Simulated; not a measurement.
Molecular dynamics on a 1×1×1 supercell (4 atoms) of AlGaP₂ (ordering on zincblende), relaxed with r2SCAN. Forces come from PBEsol in a PAW code: a Langevin thermostat at fixed volume, 450 K, steps of 1.5 fs. Classical nuclei, no spin polarisation; a few dozen steps show the first response, not equilibrium. The structure comes from a prototype and may be hypothetical.

```yaml
crystal:
  lattice:
    - [1.9325469429, 1.1157564977, 6.3113310738]
    - [-1.9325469429, 1.1157564977, 6.3113310738]
    - [0.0, -2.2315129954, 6.3113310738]
  atoms:
    - { symbol: Al, position: [1.0001862369, 0.0001862369, 0.0001862369] }
    - { symbol: Ga, position: [0.4998881682, 0.4998881682, 0.4998881682] }
    - { symbol: P, position: [0.3749047532, 0.3749047532, 0.3749047532] }
    - { symbol: P, position: [0.8750208418, 0.8750208418, 0.8750208418] }
kpoints:
  mp_grid: { grid: [4, 4, 4] }
hamiltonian:
  xc: pbesol
scf:
  occupations: { method: fermi_dirac, width: 0.039 }
md:
  ensemble: nvt_langevin
  temperature: 450
  timestep: 1.5
  n_steps: 40
  initial_velocities: maxwell_boltzmann
  seed: 5893
```

Run as `dft run input.yaml --threads 4 --pin off --max-ram 3686MiB --backend cpu --events-out ev --progress --plain --runs-dir out`.

Q: It ran on 4 threads of Arm Neoverse V1 (shared host), load about 0.6 per core. About how long did it take, and what peak of host memory did it reach?

A: About 44 s, with a peak of 0.45 GiB.

Q: How do temperature and energy develop?

A: The temperature starts at 338 K, is lowest at step 11 (76 K, 16.5 fs) and ends at 210 K. The thermostat hasn't had time to restore it. The atoms start on their lattice sites with kinetic energy alone, so much of it first passes into potential energy. The first value is 3/4 of the setting, since velocities are drawn without the motion of the centre of mass and T is counted over all atoms. By the last step the atoms have moved 0.07 Å in the root mean square, the drift of the whole cell taken out, 0.09 Å at most.
```tsv
step	t (fs)	T (K)	free energy F from step 0 (meV/atom)	kinetic energy (meV/atom)	largest force (eV/Å)
0	0	338	0.0	43.6	0.02
1	1.5	320	0.6	41.3	0.22
2	3	324	2.3	41.8	0.43
3	4.5	316	5.0	40.9	0.63
4	6	286	8.7	37.0	0.83
5	7.5	299	13.3	38.7	1.03
6	9	272	18.8	35.1	1.22
7	10.5	259	25.0	33.5	1.41
8	12	204	31.5	26.4	1.58
9	13.5	143	37.6	18.4	1.72
10	15	110	42.9	14.2	1.83
11	16.5	76	46.9	9.8	1.91
12	18	81	49.4	10.4	1.94
13	19.5	108	50.7	14.0	1.94
14	21	144	50.8	18.7	1.91
15	22.5	222	49.8	28.6	1.86
16	24	233	48.3	30.1	1.80
17	25.5	176	46.6	22.7	1.75
18	27	228	44.6	29.4	1.69
19	28.5	213	42.2	27.6	1.64
20	30	246	39.2	31.8	1.58
21	31.5	235	36.4	30.4	1.51
22	33	172	34.4	22.3	1.47
23	34.5	181	32.1	23.3	1.42
24	36	255	29.1	32.9	1.33
25	37.5	227	26.1	29.4	1.23
26	39	308	23.0	39.8	1.17
27	40.5	360	19.8	46.5	1.12
28	42	391	17.1	50.6	1.08
29	43.5	442	15.4	57.1	1.05
30	45	482	14.9	62.2	1.06
31	46.5	491	16.1	63.4	1.10
32	48	443	18.9	57.3	1.17
33	49.5	406	22.9	52.5	1.27
34	51	365	27.3	47.2	1.39
35	52.5	310	31.1	40.1	1.51
36	54	281	34.4	36.3	1.60
37	55.5	287	37.8	37.1	1.68
38	57	218	40.5	28.2	1.72
39	58.5	264	41.6	34.2	1.71
40	60	210	41.8	27.2	1.68
```

Positions (Å) and forces (eV/Å) at step 40:
```
Al   1.858   1.122   6.226     0.538   0.191   1.584
Ga  -0.029  -0.002   9.433    -0.393   0.261   0.743
P   -0.006   0.025   7.167    -0.564  -0.188  -1.446
P   -0.075   0.028  16.582     0.419  -0.264  -0.881
```
